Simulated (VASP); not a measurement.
Write the native input for VASP 6.6.1 that does the following.

```
Task                   : relaxation of the atoms
Functional             : LDA
Potentials or basis    : VASP PAW LDA potentials, release 64 (Si, Co, H)
Cutoff                 : 520 eV
k mesh                 : 10 × 10 × 1
Occupations            : methfessel-paxton, width 0.1 eV
Spin                   : no spin polarisation
Dipole correction      : yes
Further INCAR settings : ALGO = Normal; EDIFF = 1e-06; IBRION = 2; EDIFFG = -0.02; NSW = 90
```

The structure of Co2Si12H (an interface model) lies in POSCAR:

```
Co2Si12H
1.0
    3.8205120900      0.0000000000      0.0000000000
   -1.9102560000      3.3086605700      0.0000000000
    0.0000000000      0.0000000000     30.2871184600
Si Co H
12 2 1
Direct
    0.0000000000      0.0000000000      0.2476300300
    0.6666670000      0.3333330000      0.2733790100
    0.6666670000      0.3333330000      0.3506259400
    0.3333330000      0.6666670000      0.3763749200
    0.3333330000      0.6666670000      0.4536218600
    0.0000000000      0.0000000000      0.4793708400
    0.0000000000      0.0000000000      0.5566144900
    0.6666670000      0.3333330000      0.5823634700
    0.6666670000      0.3333330000      0.6550016200
    0.0000000000      1.0000000000      0.7039664000
    0.3333340000      0.6666660000      0.7529311900
    0.6666670000      0.3333330000      0.8018959800
    0.3333340000      0.6666660000      0.6794840100
    0.0000000000      1.0000000000      0.7774135800
    0.0000000000      0.0000000000      0.1981040200
```

The cell was built by a generator and needn't be a form met in nature.

The input as run:

INCAR

```
PREC = Accurate
ENCUT = 520
EDIFF = 1E-6
ISMEAR = 1
SIGMA = 0.1
LREAL = F
LASPH = T
NELM = 120
ALGO = Normal
ISIF = 2
LWAVE = F
LCHARG = F
LDIPOL = T
IDIPOL = 3
DIPOL = 0.5 0.5 0.526
IBRION = 2
NSW = 90
EDIFFG = -0.02
```

KPOINTS

```
Automatic mesh
0
Gamma
  10 10 1
```

Potentials or basis: VASP PAW LDA potentials, release 64 (Si, Co, H).

The run is started by

```bash
$ cat potpaw_LDA.64/Si/POTCAR potpaw_LDA.64/Co/POTCAR potpaw_LDA.64/H/POTCAR > POTCAR
$ mpirun -np 1 vasp_std > vasp.out
```

Results of the run:

| Item | Value |
| --- | --- |
| Energy gained by relaxing | 27.2 meV/atom |
| Ionic steps | 32 |
| Largest force after relaxing | 0.007 eV/Å |
| Band gap on the k mesh | none (metal or under the smearing width) |

Wall time 58 min on 1 thread of Intel(R) Xeon(R) 6975P-C (Granite Rapids), with other jobs on the host, peak memory 0.49 GiB.
